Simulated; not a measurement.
**Lattice dynamics at Γ of AgTaO3 (LiNbO3 type)**

Perturbation theory with PBEsol in a plane-wave code on the PBEsol cell, ground state and force constants on a 6×6×6 mesh. No spin polarisation and no zero-point or thermal motion; the cell was built from a prototype and may be hypothetical.

Space group R-3c (No. 167), trigonal; conventional cell a = 5.477 Å, c = 13.803 Å, 11.95 Å³ an atom. Ag has 3 O at 2.37 Å; Ta has 6 O at 1.99 Å; O has 2 Ta at 1.99 Å and 1 Ag at 2.37 Å. The cell started from the LiNbO3 type prototype, but the relaxation took it to the higher symmetry R-3c (No. 167), so the name no longer describes it.

```cif
data_structure
_symmetry_space_group_name_H-M 'R-3c:H'
_symmetry_Int_Tables_number 167
_cell_length_a 5.4769
_cell_length_b 5.4769
_cell_length_c 13.8031
_cell_angle_alpha 90.000
_cell_angle_beta 90.000
_cell_angle_gamma 120.000
_cell_volume 358.57
loop_
_atom_site_label
_atom_site_type_symbol
_atom_site_symmetry_multiplicity
_atom_site_Wyckoff_symbol
_atom_site_fract_x
_atom_site_fract_y
_atom_site_fract_z
_atom_site_occupancy
Ag1 Ag 6 a 0.00000 0.00000 0.25000 1
Ta1 Ta 6 b 0.66667 0.33333 0.33333 1
O1 O 18 e 0.76547 0.09880 0.41667 1
```

Optical modes without the longitudinal term:
```json
{"ω (cm⁻¹)": "37", "degeneracy": "1", "IR intensity, summed over the level ((D/Å)²/amu)": "61.78"}
{"ω (cm⁻¹)": "42", "degeneracy": "2", "IR intensity, summed over the level ((D/Å)²/amu)": "65.84"}
{"ω (cm⁻¹)": "64", "degeneracy": "1", "IR intensity, summed over the level ((D/Å)²/amu)": "0.00"}
{"ω (cm⁻¹)": "78", "degeneracy": "1", "IR intensity, summed over the level ((D/Å)²/amu)": "44.56"}
{"ω (cm⁻¹)": "88", "degeneracy": "2", "IR intensity, summed over the level ((D/Å)²/amu)": "0.00"}
{"ω (cm⁻¹)": "107", "degeneracy": "2", "IR intensity, summed over the level ((D/Å)²/amu)": "0.00"}
{"ω (cm⁻¹)": "138", "degeneracy": "2", "IR intensity, summed over the level ((D/Å)²/amu)": "93.18"}
{"ω (cm⁻¹)": "195", "degeneracy": "2", "IR intensity, summed over the level ((D/Å)²/amu)": "6.83"}
{"ω (cm⁻¹)": "226", "degeneracy": "1", "IR intensity, summed over the level ((D/Å)²/amu)": "0.00"}
{"ω (cm⁻¹)": "254", "degeneracy": "1", "IR intensity, summed over the level ((D/Å)²/amu)": "0.00"}
{"ω (cm⁻¹)": "257", "degeneracy": "2", "IR intensity, summed over the level ((D/Å)²/amu)": "47.49"}
{"ω (cm⁻¹)": "291", "degeneracy": "1", "IR intensity, summed over the level ((D/Å)²/amu)": "0.00"}
{"ω (cm⁻¹)": "371", "degeneracy": "1", "IR intensity, summed over the level ((D/Å)²/amu)": "0.00"}
{"ω (cm⁻¹)": "409", "degeneracy": "2", "IR intensity, summed over the level ((D/Å)²/amu)": "0.00"}
{"ω (cm⁻¹)": "490", "degeneracy": "1", "IR intensity, summed over the level ((D/Å)²/amu)": "62.50"}
{"ω (cm⁻¹)": "510", "degeneracy": "2", "IR intensity, summed over the level ((D/Å)²/amu)": "100.11"}
{"ω (cm⁻¹)": "577", "degeneracy": "2", "IR intensity, summed over the level ((D/Å)²/amu)": "0.00"}
{"ω (cm⁻¹)": "901", "degeneracy": "1", "IR intensity, summed over the level ((D/Å)²/amu)": "0.00"}
```

All optical modes at Γ are real, from 37 to 901 cm⁻¹ without the longitudinal term; this says nothing of other wave vectors. The long-range field leaves the highest mode where it is. Of the real levels 8 are infrared active, the strongest at 510 cm⁻¹.

The electronic dielectric tensor ε∞ is 6.92 along x and y, 6.93 along z. With the ions relaxed, ε⁰ is 396 along x and y, 958 along z. Born charges, averaged over directions: Ag +1.39, Ta +8.78, O -3.39 e.

For comparison, on the r2SCAN cell the mean ε∞ is 6.61 with PBE.

Timing: 6 timed runs behind this took 12 s to 7 min of wall time each (median 96 s), on 4 threads of Intel Xeon Platinum 8259CL (Skylake/Cascade Lake). Among them: PBE band structure (10 atoms), 12 s; PBEsol relaxation (10 atoms), 66 s; PBE relaxation (10 atoms), 76 s; r2SCAN relaxation (10 atoms), 1.9 min; PBEsol phonon run, 7 min. Launch command: `dft run input.yaml --threads 4 --pin off --max-ram 7372MiB --backend cpu --events-out ev --progress --plain --runs-dir out`. The times give a sense of scale, and aren't a controlled comparison. The hosts were shared with other jobs. The program was a development build.
